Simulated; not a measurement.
Computed with DFT PBE, scalar-relativistic, plane waves, PAW. Settings: cutoff 420 eV, Γ-centred meshes spaced at most about 0.3 Å⁻¹ (2π included), Gaussian smearing. No spin polarisation.

Temperature and zero-point effects are left out.

Question: Which of these relaxed structures of InGaN₂ is the lowest in energy?
A.

```
In Ga N
1.0
     3.39611    0.00000    0.00000
    -1.69805    2.94112    0.00000
     0.00000    0.00000    5.56023
In Ga N
1 1 2
Cartesian
  0.0000 0.0000 5.5478
  1.6981 0.9804 2.7553
  1.6981 0.9804 0.8092
  0.0000 0.0000 3.3515
```

B.

```
In Ga N
1.0
    -2.40899    2.40899    4.73854
     2.40899   -2.40899    4.73854
     2.40899    2.40899   -4.73854
In Ga N
2 2 4
Direct
  0.50000 0.50000 0.00000
  0.25000 0.75000 0.50000
  0.00000 0.00000 0.00000
  0.75000 0.25000 0.50000
  0.87500 0.33943 0.96443
  0.37500 0.91057 0.03557
  0.66057 0.62500 0.53557
  0.08943 0.12500 0.46443
```

Answer: B. The other, A, lies 45 meV/atom higher. Forms: B chalcopyrite type, I-42d; A P3m1. Counting N atoms around Ga and In (those within 1.25 times the shortest such distance or 1.15 times the sum of covalent radii): B has In 4, Ga 4; A has In 4, Ga 4. Origin: A, reached from a Materials Project cell; B, invented, then shaken at random and relaxed again. Shaken at random and relaxed again, A came back.

Cells without such a test can be saddle points. Some candidate types were left out of the draw beforehand, so a known form may be missing.
